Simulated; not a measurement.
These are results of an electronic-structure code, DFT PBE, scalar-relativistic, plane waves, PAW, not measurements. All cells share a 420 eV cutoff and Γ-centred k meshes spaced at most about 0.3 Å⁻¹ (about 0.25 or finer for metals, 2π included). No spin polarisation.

Temperature and zero-point effects are left out.

**Question.** Order these relaxed structures of Cu4Bi2S by energy, lowest first, with the energy over the lowest of them.
A.

```xyz
7
Lattice="5.8315 0.0000 0.0000 0.0000 5.8315 0.0000 0.0000 0.0000 4.0184" Properties=species:S:1:pos:R:3 pbc="T T T"
Cu    4.1697    4.1697    0.0000
Cu    1.6618    1.6618    0.0000
Cu    4.1697    1.6618    0.0000
Cu    1.6618    4.1697    0.0000
Bi    0.0000    2.9158    2.0092
Bi    2.9158    0.0000    2.0092
S     0.0000    0.0000    0.0000
```

B.

```xyz
7
Lattice="-2.8936 2.8936 4.0439 2.8936 -2.8936 4.0439 2.8936 2.8936 -4.0439" Properties=species:S:1:pos:R:3 pbc="T T T"
Cu    1.6548    1.6548    0.0000
Cu    1.2388    1.2388    4.0439
Cu    1.2388   -1.2388    4.0439
Cu   -1.2388    1.2388    4.0439
Bi    0.0000    2.8936    2.0220
Bi    2.8936    0.0000    2.0220
S     0.0000    0.0000    0.0000
```

C.

```xyz
7
Lattice="0.0000 4.1648 4.1648 4.1648 0.0000 4.1648 4.1648 4.1648 0.0000" Properties=species:S:1:pos:R:3 pbc="T T T"
Cu    7.4841    5.0103    5.0103
Cu    5.0103    7.4841    5.0103
Cu    5.0103    5.0103    7.4841
Cu    7.4841    7.4841    7.4841
Bi    2.0824    2.0824    2.0824
Bi    4.1648    4.1648    4.1648
S     6.2472    6.2472    6.2472
```

D.

```xyz
7
Lattice="4.1766 0.0000 0.0000 -2.0883 3.6171 0.0000 0.0000 0.0000 10.4653" Properties=species:S:1:pos:R:3 pbc="T T T"
Cu    0.0000    2.4114    0.0000
Cu    2.0883    1.2057    0.0000
Cu    0.0000    2.4114    5.2327
Cu    2.0883    1.2057    5.2327
Bi    0.0000    0.0000    6.8473
Bi    0.0000    0.0000    3.6180
S     0.0000    0.0000    0.0000
```

**Answer.** D (0 meV/atom), C (41 meV/atom), B (68 meV/atom), A (106 meV/atom). Forms: D P6/mmm; C F-43m; B I4/mmm; A P4/mmm. Counting Bi or Cu atoms around S (for each partner element, those within 1.25 times its shortest distance or 1.15 times the sum of covalent radii, where it is the nearest in units of that sum or under 1.3): D has S 6; C has S 4; B has S 4; A has S 4. All come from invented guesses. The lowest form computed isn't among them: it has space group P-3m1 (No. 164), 19.2 Å³/atom and lies 21 meV/atom below the best shown. Even the lowest of the cells shown lies +0.12 eV/atom against the elements.

For metals, differences of a few meV/atom aren't resolved. These runs have no spin–orbit coupling, which can matter for Bi. No Hubbard U is applied to the 3d shell of Cu. Cells relaxed within their symmetry can be saddle points. Some candidate types were left out of the draw beforehand, so a known form may be missing.
